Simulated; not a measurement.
**ZrO2 under strain — electrostatic potentials at the O nuclei**

Cell: a refined structure from the COD, relaxed with PBE at fixed cell and then changed (z stretched by 1 %, ions relaxed).

```
CELL_PARAMETERS angstrom
5.14204 0.00000 0.00000
0.00000 5.20869 0.00000
-0.84644 0.00000 5.29441
ATOMIC_POSITIONS crystal
Zr 0.27646 0.04264 0.21020
Zr 0.72354 0.54264 0.28980
Zr 0.72354 0.95736 0.78980
Zr 0.27646 0.45736 0.71020
O 0.06731 0.32941 0.34768
O 0.93269 0.82941 0.15232
O 0.93269 0.67059 0.65232
O 0.06731 0.17059 0.84768
O 0.44879 0.75720 0.47685
O 0.55121 0.25720 0.02315
O 0.55121 0.24280 0.52315
O 0.44879 0.74280 0.97685
```

Sites (sets of like atoms) are named by element and the number of their first atom in this list.

Computed with an electronic-structure code: DFT, PBE, plane waves and PAW, scalar-relativistic, 420 eV cutoff, Γ-centred 6×6×6 k-points, Fermi–Dirac smearing 0.02 eV.

The potential at a nucleus is that of all electrons and the other nuclei. A higher potential binds the core electrons more strongly, so differences between sites of one element are the initial-state part of core-level shifts.

**Question.** Rank the O sites by the potential at the nucleus, lowest first, and give each against the lowest.
A. atom 9: 4 Zr at 2.15–2.27 Å
B. atom 5: 3 Zr at 2.04–2.17 Å

**Answer.** B (0.00 V), A (0.46 V).

Cost: the run behind this (12 atoms in its input) took 50 s of wall time on 4 threads of Arm Neoverse V2, with a peak memory of 0.94 GiB. Command: `dft run input.yaml --threads 4 --pin off --max-ram 8192MiB --backend cpu --events-out ev --progress --plain --runs-dir out`. The host was shared with other jobs. The program was a development build.
